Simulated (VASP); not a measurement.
# GaAs in VASP: notebook

The runs below take GaAs through single point, with PBE+D3(BJ).

Program: VASP 6.6.1. These are calculated values, not measurements. Logs are shortened: lines on timing, memory, paths and dates and some standing lists are left out, and cuts for length are marked.

## Step 1: The structure

The cell holds a slab with vacuum, 2 atoms: a = 4.024 Å, b = 4.024 Å, c = 28.000 Å, α = 90.00°, β = 90.00°, γ = 120.00°.

The cell was built by a generator and needn't be a form met in nature.

## Step 2: Single point, PBE+D3(BJ)

Contents of INCAR:

```
  PREC = Accurate
  ENCUT = 520
  EDIFF = 1E-7
  ISMEAR = 0
  SIGMA = 0.02
  LREAL = False
  LASPH = True
  NELM = 60
  ALGO = Fast
  ISIF = 2
  LWAVE = False
  LCHARG = False
  LDIPOL = True
  IDIPOL = 3
  DIPOL = 0.5 0.5 0.500
  GGA = PE
  IVDW = 12
  NBANDS = 16
```

Contents of KPOINTS:

```
Automatic mesh
0
Gamma
  9 9 1
```

Contents of POSCAR:

```
GaAs
1.0
    4.0237047014      0.0000000000      0.0000000000
   -2.0118523507      3.4846304888      0.0000000000
    0.0000000000      0.0000000000     28.0000000000
Ga As
1 1
Direct
    0.3333333333      0.6666666667      0.5104910083
    0.6666666667      0.3333333333      0.4895089917
```

Potentials or basis: VASP PAW PBE potentials, release 64 (Ga_d, As).

The run is started by

```
> cat potpaw_PBE.64/Ga_d/POTCAR potpaw_PBE.64/As/POTCAR > POTCAR
> mpirun -np 1 vasp_std > vasp.out
```

OUTCAR:

```text
PREC = Accurate
   ENCUT = 520
   EDIFF = 1E-7
   ISMEAR = 0
   LREAL = False
   LASPH = True
   NELM = 60
   ISIF = 2
   GGA = PE
   IVDW = 12
 IVDW          = 12

 ion  position               nearest neighbor table
   1  0.333  0.667  0.510-   2 2.40   2 2.40   2 2.40
   2  0.667  0.333  0.490-   1 2.40   1 2.40   1 2.40

  LATTYP: Found a hexagonal cell.
 ALAT       =     4.0237047014
 C/A-ratio  =     6.9587611611

  Lattice vectors:

 A1 = (   4.0237047014,   0.0000000000,   0.0000000000)
 A2 = (  -2.0118523507,   3.4846304888,   0.0000000000)
 A3 = (   0.0000000000,   0.0000000000,  28.0000000000)

Analysis of symmetry for initial positions (statically):
=====================================================================
 Subroutine PRICEL returns:
 Original cell was already a primitive cell.

 Routine SETGRP: Setting up the symmetry group for a
 hexagonal supercell.

 Subroutine GETGRP returns: Found  6 space group operations
 (whereof  6 operations were pure point group operations)
 out of a pool of 24 trial point group operations.

The static configuration has the point symmetry C_3v.

Analysis of symmetry for dynamics (positions and initial velocities):
=====================================================================
 Subroutine PRICEL returns:
 Original cell was already a primitive cell.

 Routine SETGRP: Setting up the symmetry group for a
 hexagonal supercell.

 Subroutine GETGRP returns: Found  6 space group operations
 (whereof  6 operations were pure point group operations)
 out of a pool of 24 trial point group operations.

The dynamic configuration has the point symmetry C_3v.

 Subroutine INISYM returns: Found  6 space group operations
 (whereof  6 operations are pure point group operations),
 and found     1 'primitive' translations

----------------------------------------------------------------------------------------

                                     Primitive cell

  volume of cell :     392.5915

  direct lattice vectors                    reciprocal lattice vectors
     4.023704701  0.000000000  0.000000000     0.248527184  0.143487237  0.000000000
    -2.011852351  3.484630489  0.000000000     0.000000000  0.286974474  0.000000000
     0.000000000  0.000000000 28.000000000     0.000000000  0.000000000  0.035714286

  length of vectors
     4.023704701  4.023704701 28.000000000     0.286974474  0.286974474  0.035714286

  position of ions in fractional coordinates (direct lattice)
     0.333333333  0.666666667  0.510491008
     0.666666667  0.333333333  0.489508992

  ion indices of the primitive-cell ions
   primitive index   ion index
                 1           1
                 2           2

----------------------------------------------------------------------------------------

 KPOINTS: Automatic mesh

Automatic generation of k-mesh.
 Grid dimensions read from file:
 generate k-points for:    9    9    1

 Generating k-lattice:

  Cartesian coordinates                     Fractional coordinates (reciprocal lattice)
     0.027614132  0.015943026  0.000000000     0.111111111  0.000000000  0.000000000
     0.000000000  0.031886053  0.000000000     0.000000000  0.111111111  0.000000000
     0.000000000  0.000000000  0.035714286     0.000000000  0.000000000  1.000000000

  Length of vectors
     0.031886053  0.031886053  0.035714286

  Shift w.r.t. Gamma in fractional coordinates (k-lattice)
     0.000000000  0.000000000  0.000000000

 Subroutine IBZKPT returns following result:
 ===========================================

 Found     12 irreducible k-points:

 Following reciprocal coordinates:
            Coordinates               Weight
  0.000000  0.000000  0.000000      1.000000
  0.111111  0.000000  0.000000      6.000000
  0.222222 -0.000000  0.000000      6.000000
  0.333333  0.000000  0.000000      6.000000
  0.444444 -0.000000  0.000000      6.000000
  0.111111  0.111111  0.000000      6.000000
  0.222222  0.111111  0.000000     12.000000
  0.333333  0.111111  0.000000     12.000000
  0.444444  0.111111  0.000000      6.000000
  0.222222  0.222222  0.000000      6.000000
  0.333333  0.222222  0.000000     12.000000
  0.333333  0.333333  0.000000      2.000000
   k-points           NKPTS =     12   k-points in BZ     NKDIM =     12   number of bands    NBANDS=     16
   number of dos      NEDOS =    301   number of ions     NIONS =      2
   total plane-waves  NPLWV = 189000
   dimension x,y,z NGX =    30 NGY =   30 NGZ =  210
   dimension x,y,z NGXF=    60 NGYF=   60 NGZF=  420
   ions per type =               1   1
   NGX,Y,Z   is equivalent  to a cutoff of  12.39, 12.39, 12.47 a.u.
   NGXF,Y,Z  is equivalent  to a cutoff of  24.79, 24.79, 24.94 a.u.
 SYSTEM =  unknown system
   PREC   = accura    normal or accurate (medium, high low for compatibility)
   ISTART =      0    job   : 0-new  1-cont  2-samecut
   ICHARG =      2    charge: 1-file 2-atom 10-const
   ISPIN  =      1    spin polarized calculation?
   LNONCOLLINEAR =      F non collinear calculations
   LSORBIT =      F    spin-orbit coupling
   LASPH  =      T    aspherical Exc in radial PAW
   ENCUT  =  520.0 eV  38.22 Ry    6.18 a.u.   7.48  7.48 52.06*2*pi/ulx,y,z
   NELM   =     60;   NELMIN=  2; NELMDL= -5     # of ELM steps
   EDIFF  = 0.1E-06   stopping-criterion for ELM
   LREAL  =      F    real-space projection
   EDIFFG = 0.1E-05   stopping-criterion for IOM
   NSW    =      0    number of steps for IOM
   IBRION =     -1    ionic relax: 0-MD 1-quasi-New 2-CG
   NFREE  =      0    steps in history (QN), initial steepest desc. (CG)
   ISIF   =      2    stress and relaxation
   ISYM   =      2    0-nonsym 1-usesym 2-fastsym
   POTIM  = 0.5000    time-step for ionic-motion
   TEBEG  =    0.0;   TEEND  =   0.0 temperature during run
   PSTRESS=    0.0 pullay stress
   NELECT =      18.0000    total number of electrons
   NUPDOWN=      -1.0000    fix difference up-down
   EMIN   =  10.00;   EMAX   =-10.00  energy-range for DOS
   EFERMI =   0.00;   METHOD = LEGACY
   ISMEAR =     0;   SIGMA  =   0.02  broadening in eV -4-tet -1-fermi 0-gaus
   EFERMI_NEDOS =   21; number of points for ismear=-14 and -15
   IALGO  =     68    algorithm
   IMIX   =      4    mixing-type and parameters
     AMIX     =   0.40;   BMIX     =  1.00
     AMIX_MAG =   1.60;   BMIX_MAG =  1.00
  volume/ion in A,a.u.               =     196.30      1324.67
  Fermi-wavevector in a.u.,A,eV,Ry     =   0.585939  1.107263  4.671206  0.343324
  Thomas-Fermi vector in A             =   1.632225
   LORBIT       =      0    0 simple, 1 ext, 2 COOP (PROOUT), +10 PAW based schemes
   GGA     = PE    functional components
   LHFCALC =     F    Hartree Fock is set to
   AEXX    =    0.0000 exact exchange contribution
   IVDW    =    12    specifies the selected vdW correction
   LEPSILON=     F    determine dielectric tensor
   LRPA    =     F    only Hartree local field effects (RPA)
 non-spin polarized calculation
 RMM-DIIS sequential band-by-band and
 Gauss-broadening in eV      SIGMA  =   0.02
  energy-cutoff  :      520.00
  volume of cell :      392.59
 maximum number of plane-waves:     10635
 NGX is ok and might be reduce to    30
   NGX = 15   NGY = 15   NGZ =105

 dipolmoment           0.000000      0.000000      0.000003 electrons x Angstroem

 number of electron      17.9999988 magnetization

 dipolmoment           0.000000      0.000000     -0.060139 electrons x Angstroem

 Free energy of the ion-electron system (eV)
  ---------------------------------------------------
  ext. energy  EPLUGINS =         0.00000000
  ---------------------------------------------------
  free energy    TOTEN  =        -7.46411192 eV

  energy without entropy =       -7.46411192  energy(sigma->0) =       -7.46411192

 E-fermi :  -4.0872     XC(G=0):  -1.5805

 val. band max:       -4.1963729301   @ k =   0.3333   0.3333   0.0000
 cond. band min:      -2.9760572287   @ k =   0.0000   0.0000   0.0000
 fundamental gap:      1.2203157013
 Fermi energy:        -4.0871594496

 k-point     1 :       0.0000    0.0000    0.0000
  band No.  band energies     occupation
      1     -18.6625      2.00000
      2     -18.5621      2.00000
      3     -18.5621      2.00000
      4     -18.5005      2.00000
      5     -18.5005      2.00000
      6     -15.3279      2.00000
[... 8 lines left out ...]
     15       0.9681      0.00000
     16       1.3422      0.00000

 k-point     2 :       0.1111    0.0000    0.0000
  band No.  band energies     occupation
      1     -18.6586      2.00000
      2     -18.5659      2.00000
      3     -18.5612      2.00000
      4     -18.5023      2.00000
      5     -18.4972      2.00000
      6     -15.2116      2.00000
[... 8 lines left out ...]
     15       1.3342      0.00000
     16       1.4484      0.00000

 k-point     3 :       0.2222   -0.0000    0.0000
  band No.  band energies     occupation
      1     -18.6503      2.00000
      2     -18.5743      2.00000
      3     -18.5594      2.00000
      4     -18.5067      2.00000
      5     -18.4884      2.00000
      6     -14.8779      2.00000
[... 8 lines left out ...]
     15       1.9509      0.00000
     16       2.4691      0.00000

 k-point     4 :       0.3333    0.0000    0.0000
  band No.  band energies     occupation
      1     -18.6441      2.00000
      2     -18.5812      2.00000
      3     -18.5582      2.00000
      4     -18.5114      2.00000
      5     -18.4773      2.00000
      6     -14.3930      2.00000
[... 8 lines left out ...]
     15       2.8768      0.00000
     16       3.0719      0.00000

 k-point     5 :       0.4444   -0.0000    0.0000
  band No.  band energies     occupation
      1     -18.6427      2.00000
      2     -18.5835      2.00000
      3     -18.5578      2.00000
      4     -18.5144      2.00000
      5     -18.4697      2.00000
      6     -13.9603      2.00000
[... 8 lines left out ...]
     15       3.6159      0.00000
     16       3.9840      0.00000

 k-point     6 :       0.1111    0.1111    0.0000
  band No.  band energies     occupation
      1     -18.6524      2.00000
      2     -18.5719      2.00000
      3     -18.5600      2.00000
      4     -18.5052      2.00000
      5     -18.4914      2.00000
      6     -14.9861      2.00000
[... 8 lines left out ...]
     15       1.5582      0.00000
     16       2.4277      0.00000

 k-point     7 :       0.2222    0.1111    0.0000
  band No.  band energies     occupation
      1     -18.6445      2.00000
      2     -18.5796      2.00000
      3     -18.5591      2.00000
      4     -18.5093      2.00000
      5     -18.4820      2.00000
      6     -14.5708      2.00000
[... 8 lines left out ...]
     15       2.0802      0.00000
     16       2.9554      0.00000

 k-point     8 :       0.3333    0.1111    0.0000
  band No.  band energies     occupation
      1     -18.6403      2.00000
      2     -18.5839      2.00000
      3     -18.5589      2.00000
      4     -18.5128      2.00000
      5     -18.4734      2.00000
      6     -14.0848      2.00000
[... 8 lines left out ...]
     15       3.0633      0.00000
     16       3.5749      0.00000

 k-point     9 :       0.4444    0.1111    0.0000
  band No.  band energies     occupation
      1     -18.6395      2.00000
      2     -18.5847      2.00000
      3     -18.5589      2.00000
      4     -18.5141      2.00000
      5     -18.4699      2.00000
      6     -13.8334      2.00000
[... 8 lines left out ...]
     15       3.8451      0.00000
     16       3.9891      0.00000

 k-point    10 :       0.2222    0.2222    0.0000
  band No.  band energies     occupation
      1     -18.6377      2.00000
      2     -18.5847      2.00000
      3     -18.5598      2.00000
      4     -18.5114      2.00000
      5     -18.4761      2.00000
      6     -14.1359      2.00000
[... 8 lines left out ...]
     15       2.6237      0.00000
     16       2.9055      0.00000

 k-point    11 :       0.3333    0.2222    0.0000
  band No.  band energies     occupation
      1     -18.6336      2.00000
      2     -18.5871      2.00000
      3     -18.5607      2.00000
      4     -18.5127      2.00000
      5     -18.4727      2.00000
      6     -13.7642      2.00000
[... 8 lines left out ...]
     15       3.6320      0.00000
     16       3.8886      0.00000

 k-point    12 :       0.3333    0.3333    0.0000
  band No.  band energies     occupation
      1     -18.6299      2.00000
      2     -18.5888      2.00000
      3     -18.5616      2.00000
      4     -18.5124      2.00000
      5     -18.4732      2.00000
      6     -13.6196      2.00000
[... 8 lines left out ...]
     15       3.7937      0.00000
     16       3.8220      0.00000

------------------------ aborting loop because EDIFF is reached ----------------------------------------

 vacuum level on the upper side and lower side of the slab       (xc-potential included)        -0.390         0.374

 Edisp (eV)   -0.26576

 E8    (eV) :    -0.1266

  FORCE on cell =-STRESS in cart. coord.  units (eV):
  Direction    XX          YY          ZZ          XY          YZ          ZX
  --------------------------------------------------------------------------------------
  -------------------------------------------------------------------------------------
  Total       0.05774     0.05774     0.00588     0.00000     0.00000     0.00000
  in kB       0.23566     0.23566     0.02400     0.00000     0.00000     0.00000
  external pressure =        0.17 kB  Pullay stress =        0.00 kB

 VOLUME and BASIS-vectors are now :
 -----------------------------------------------------------------------------
  energy-cutoff  :      520.00
  volume of cell :      392.59
      direct lattice vectors                 reciprocal lattice vectors
     4.023704701  0.000000000  0.000000000     0.248527184  0.143487237  0.000000000
    -2.011852351  3.484630489  0.000000000     0.000000000  0.286974474  0.000000000
     0.000000000  0.000000000 28.000000000     0.000000000  0.000000000  0.035714286

 POSITION                                       TOTAL-FORCE (eV/Angst)
 -----------------------------------------------------------------------------------
     -0.00000      2.32309     14.29375        -0.000000      0.000000      0.014597
      2.01185      1.16154     13.70625         0.000000     -0.000000     -0.014597
 -----------------------------------------------------------------------------------
    total drift:                                0.000002     -0.000001      0.000500

  FREE ENERGIE OF THE ION-ELECTRON SYSTEM (eV)
  ---------------------------------------------------
  free  energy   TOTEN  =        -7.7298717665 eV

  energy  without entropy=       -7.7298717665  energy(sigma->0) =       -7.72987177

 vacuum level on the upper side and lower side of the slab         0.578         1.363
```

Wall time 99 s (1 thread of Intel Xeon 6975P-C (Granite Rapids), shared host); peak memory 0.46 GiB.

Results:

* Free energy: -7.7299 eV
* Largest force: 0.015 eV/Å
* Band gap on the k mesh: 1.22 eV, indirect (least direct gap 1.31 eV)
* Dispersion energy per atom: -0.133 eV

Forces on the atoms (eV/Å):
```
Ga   0.000  0.000  0.015
As   0.000  0.000 -0.015
```

(Part 1 of 2 ends here.)
